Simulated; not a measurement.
HfGa₂: from a guess to a relaxed structure

Theory: DFT PBE, scalar-relativistic, plane waves, PAW. Cutoff 420 eV, Gaussian smearing, Γ-centred meshes. Cell and atoms relax first on a coarse mesh, the cell is then made exact in the group found at 0.06 to 0.08 Å, and last on a converged mesh; the steps can't lower the symmetry of their start. No spin polarisation.

Recipe of this trial structure of HfGa₂: species swapped into a database cell of Cu2Sb (P4/nmm, No. 129), with Ga on the Cu sites and Hf on the Sb sites. Lengths were set from tabulated atomic sizes, so they are only a guess.

```
Hf Ga
1.0
     4.04645    0.00000    0.00000
     0.00000    4.04645    0.00000
     0.00000    0.00000    6.03223
Hf Ga
2 4
Cartesian
  2.0232 0.0000 4.2342
  0.0000 2.0232 1.7981
  0.0000 0.0000 0.0000
  2.0232 2.0232 0.0000
  2.0232 0.0000 1.5813
  0.0000 2.0232 4.4509
```

Formation energies are uncorrected and refer to the elements' standard structures at the same level.

**Question.** What does it relax into?

**Answer.** The symmetry stays P4/nmm (No. 129). The end has the Cu2Sb type. The volume per atom grows by 8.4 %, from 16.5 to 17.8 Å³. The shortest distance goes from 2.57 Å (Ga–Ga) to 2.70 Å (Hf–Ga). The ratio c/a of the conventional cell changes by a factor of 1.21. Conventional cell: a = 3.896 Å, c = 7.056 Å. Hf is surrounded by 5 Ga at 2.70–2.78 Å, 4 Ga at 3.05 Å and 4 Hf at 3.63 Å; Ga on a site of symmetry -4m2 is surrounded by 8 Ga at 2.75–2.80 Å and 4 Hf at 3.05 Å; Ga on a site of symmetry 4mm has 5 Hf at 2.70–2.78 Å and 4 Ga at 2.80 Å.

```
Hf Ga
1.0
     3.89569    0.00000    0.00000
     0.00000    3.89569    0.00000
     0.00000    0.00000    7.05569
Hf Ga
2 4
Direct
  0.50000 0.00000 0.66720
  0.00000 0.50000 0.33280
  0.00000 0.00000 0.00000
  0.50000 0.50000 0.00000
  0.50000 0.00000 0.28444
  0.00000 0.50000 0.71556
```

**Question.** How does it come out in energy, and is it a metal?

**Answer.** The formation energy is −0.31 eV/atom and the gap on the 8×8×6 mesh of the 6-atom cell is 0 eV (a metal).

The last run used Gaussian smearing of 0.10 eV. Spin–orbit coupling, which can matter for Hf, is left out. Symmetry constrained the relaxation, so the result can be a saddle point. Another cell of the same search, in Fd-3m, lies 28 meV/atom lower, so this cell isn't the stable form at this level.

Cost: 3 of the runs behind this (PBE cell relaxation; inputs of 6 atoms) took 40 s to 3 min of wall time each, on one thread of Arm Neoverse V2. Launch command: `dft run input.yaml --threads 1 --pin off --max-ram 2560MiB --backend cpu --events-out ev --progress --plain --runs-dir out`. The hosts were shared, so the times are rough. The program was a development build.
